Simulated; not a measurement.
**YP (zincblende): equation of state and elastic constants**

One table from this session's results is given with a row withheld; the runs are named, their logs left out.

Method: DFT PBEsol, scalar-relativistic, plane waves, PAW.

1 further run of the same task is left out (it didn't finish).

**The starting structure**

It takes space group F-43m (No. 216, cubic). Conventional cell: a = 6.224 Å, b = 6.224 Å, c = 6.224 Å, α = 90.00°, β = 90.00°, γ = 90.00°. Around Y (site symmetry -43m) lie 4 P at 2.70 Å. Around P (site symmetry -43m) lie 4 Y at 2.70 Å.

As a file:

```cif
data_structure
_symmetry_space_group_name_H-M 'F-43m'
_symmetry_Int_Tables_number 216
_cell_length_a 6.2239
_cell_length_b 6.2239
_cell_length_c 6.2239
_cell_angle_alpha 90.000
_cell_angle_beta 90.000
_cell_angle_gamma 90.000
_cell_volume 241.10
loop_
_atom_site_label
_atom_site_type_symbol
_atom_site_symmetry_multiplicity
_atom_site_Wyckoff_symbol
_atom_site_fract_x
_atom_site_fract_y
_atom_site_fract_z
_atom_site_occupancy
Y1 Y 4 a 0.00000 0.00000 0.00000 1
P1 P 4 d 0.25000 0.25000 0.75000 1
```

An earlier run at PBEsol left this cell at 30.137 Å³/atom and 0.00 GPa (8×8×8 mesh).

Volume factors to run: 0.980, 1.020, 0.960, 1.040.

The first run:

Contents of input.yaml:

```yaml
crystal:
  lattice:
    - [0.0, 3.0910856109, 3.0910856109]
    - [3.0910856109, 0.0, 3.0910856109]
    - [3.0910856109, 3.0910856109, 0.0]
  atoms:
    - { symbol: "Y", position: [0.0, 0.0, 0.0] }
    - { symbol: P, position: [0.25, 0.25, 0.25] }
basis:
  ecutwfc: 420
  ecutrho_ratio: 4
kpoints:
  mp_grid: { grid: [8, 8, 8] }
hamiltonian:
  xc: pbesol
scf:
  occupations: { method: gaussian, width: 0.05 }
output:
  forces: true
  stress: true
  eigenvalues: true
```

Launch:

```
$ dft run input.yaml --threads 4 --pin off --max-ram 4096MiB --backend cpu --events-out ev --progress --plain --runs-dir out
```

Steps of the session up to this table: Volume × 0.980; Volume × 1.020; Volume × 0.960; At 1.040 of the relaxed volume.

One of the session's tables, all rows but one given; the rest of the session is left out.

It belongs to the step «The fit». 

| volume (Å³/atom) | energy (meV/atom) | pressure (GPa) | gap (eV) |
| --- | --- | --- | --- |
| 28.932 | 9.46 | 2.60 | 1.46 |
| 29.535 | 2.29 | 1.24 | 1.49 |
| 30.137 | 0.00 | 0.00 | 1.51 |
| 30.740 | ? | ? | ? |
| 31.343 | 8.35 | -2.15 | 1.56 |

Q: Estimate the row for volume (Å³/atom) = 30.740 from the others.

Worked estimate for «energy (meV/atom)». A straight line through the neighbours (30.137, 0.00) and (31.343, 8.35) gives 0.00 + (8.35 − 0.00) × (30.740 − 30.137) / (31.343 − 30.137) = 4.17; a parabola fitted to 3 rows on both sides gives 2.02.

As computed: energy (meV/atom): 2.15; pressure (GPa): -1.13; gap (eV): 1.54. In «energy (meV/atom)» the line misses by +2.02 and the parabola by -0.13.

Wall time of the runs with 2 atoms in the input, where recorded: PBEsol single point (5 runs), 1.3 to 6.8 s each; PBEsol elastic-constant run, 30 s. They ran on 4 threads (processor not recorded). Each time covers all that its run computed. The program was a development build.
